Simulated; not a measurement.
The calculation used DFT PBE, scalar-relativistic, plane waves, PAW. Cutoff 420 eV, Γ-centred meshes of about 0.25 Å⁻¹ or finer for metals and 0.3 Å⁻¹ for insulators (2π included), Gaussian smearing. No spin polarisation.

Relaxed structures of Hf7N, with energies over the first row. Coordination counts Hf atoms around N (those within 1.25 times the shortest such distance or 1.15 times the sum of covalent radii, 1.27 where that leaves under three).

```csv
#,form,sites,V (Å³/atom),coordination,ΔE (meV/atom)
1,P-3m1,"Hf 2d, 2d, 2d, 1b; N 1a",20.0,N 6,0
2,R-3,"Hf 18f, 3b; N 3a",20.2,N 6,7
```

A further structure, relaxed alike:

```
Hf N
1.0
     3.20901    0.00000    0.00000
    -1.60450    2.77908    0.00000
     0.00000    0.00000   35.81018
Hf N
14 2
Direct
  0.33333 0.66667 0.17940
  0.66667 0.33333 0.25000
  0.33333 0.66667 0.32060
  0.66667 0.33333 0.96364
  0.33333 0.66667 0.03636
  0.33333 0.66667 0.89150
  0.66667 0.33333 0.10850
  0.33333 0.66667 0.46364
  0.66667 0.33333 0.53636
  0.66667 0.33333 0.39150
  0.33333 0.66667 0.60850
  0.66667 0.33333 0.67940
  0.33333 0.66667 0.75000
  0.66667 0.33333 0.82060
  0.00000 0.00000 0.00000
  0.00000 0.00000 0.50000
```

Problem. Place it among the others.

Solution. It is the lowest, 29 meV/atom below row 1, with space group P6_3/mmc (No. 194) and 20.0 Å³/atom. Counting Hf atoms around N, this cell and row 1 both have N 6. Hf on a site of symmetry 3m is surrounded by 12 Hf at 3.13–3.21 Å; around Hf on a site of symmetry -6m2 lie 12 Hf at 3.13–3.21 Å; around Hf on a second site of symmetry 3m lie 3 N at 2.26 Å and 12 Hf at 3.18–3.21 Å; N has 6 Hf at 2.26 Å; 1 more site not described.

For metals, differences of a few meV/atom aren't resolved. Spin–orbit coupling, which can matter for Hf, is left out. A magnetic state wasn't ruled out in cells without spin, among them P-3m1, R-3. Cells relaxed within their symmetry can be saddle points. Some types were kept out of the candidates beforehand, so the set may lack a known form.

Time and hardware: 3 of the runs behind this (PBE cell relaxation; inputs of 8 to 16 atoms) took 4.2 to 13 min of wall time each, on one thread of AMD EPYC 7R43 (Zen 3). Launch command: `dft run input.yaml --threads 1 --pin off --max-ram 2560MiB --backend cpu --events-out ev --progress --plain --runs-dir out`. The hosts were shared with other jobs. The program was a development build.
